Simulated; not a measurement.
# TiTe2: the cell at several levels of theory

One table from this session's results is given with a row withheld; the runs are named, their logs left out.

Program: an electronic-structure code. PAW datasets, plane waves, zero pressure. Values at 0 K without nuclear motion; spin polarisation is off, and the phase may be a hypothetical one.

### The system as given

The sheet's in-plane cell has a = 3.981 Å, b = 3.981 Å (γ = 120.0°), and its outermost atoms lie 3.89 Å apart along the normal. Near Ti stand 6 Te at 3.01 Å; near Te stand 3 Ti at 3.01 Å.

Structure file:

```xyz
3
Lattice="3.9810 0.0000 0.0000 -1.9905 3.4477 0.0000 0.0000 0.0000 18.0000" Properties=species:S:1:pos:R:3 pbc="T T F"
Ti    0.0000    2.2985    9.0000
Te    1.9905    1.1492   10.9435
Te    1.9905    1.1492    7.0565
```
Two periodic directions, a and b.

Set-up of the first run:

File input.yaml:

```yaml
crystal:
  lattice:
    - [3.98103344, 0.0, 0.0]
    - [-1.99051672, 3.4476760924, 0.0]
    - [0.0, 0.0, 18.0]
  atoms:
    - { symbol: Ti, position: [0.3333333333, 0.6666666667, 0.5] }
    - { symbol: Te, position: [0.6666666667, 0.3333333333, 0.6079720356] }
    - { symbol: Te, position: [0.6666666667, 0.3333333333, 0.3920279644] }
  periodic: [true, true, false]
kpoints:
  mp_grid: { grid: [6, 6, 1] }
hamiltonian:
  xc: pbe
scf:
  occupations: { method: fermi_dirac, width: 0.02 }
relax:
  f_tol: 0.005
  cell: {}
output:
  write_density: true
  write_potential: true
  elf: true
  volumetric_format: npy
```

Among the steps run: Relaxing with PBE; Relaxing with r2SCAN; Relaxation with PBEsol; Relaxing with LDA; Relaxation with HSE06.

One of the session's tables, all rows but one given; the rest of the session is left out.

| level | a (Å) | area (Å²/atom) |
| --- | --- | --- |
| PBE | 3.761 | 4.082 |
| r2SCAN | ? | ? |
| PBEsol | 3.662 | 3.871 |
| LDA | 3.615 | 3.772 |
| HSE06 | 3.757 | 4.074 |

Q: Estimate the row for r2SCAN from the others.

The run gave: a (Å): 3.767; area (Å²/atom): 4.097. In the column «a (Å)» it is the highest.

The area runs from LDA (least) to r2SCAN (most), a spread of 8.6 %, or 4.2 % in length if all axes shared it alike. LDA's area lies 7.6 % below PBE's. The meshes differ: PBE 6×6×1, r2SCAN 12×12×1, PBEsol 12×12×1, LDA 12×12×1, HSE06 6×6×1.

To keep in mind: Warnings in the runs' records: band table not solved further, slab cell height set, xc potential rough in thin density.

Wall times with 3 atoms in the input: PBEsol relaxation, 7.3 s; PBE relaxation, 7.6 s; r2SCAN relaxation, 11 s; LDA relaxation, 28 s; HSE06 relaxation, 2.5 min. They ran on one NVIDIA H100 GPU, with 2 threads of AMD EPYC 7R13 (Zen 3). This isn't a like-for-like benchmark. The hosts were shared with other jobs. The program was a development build.
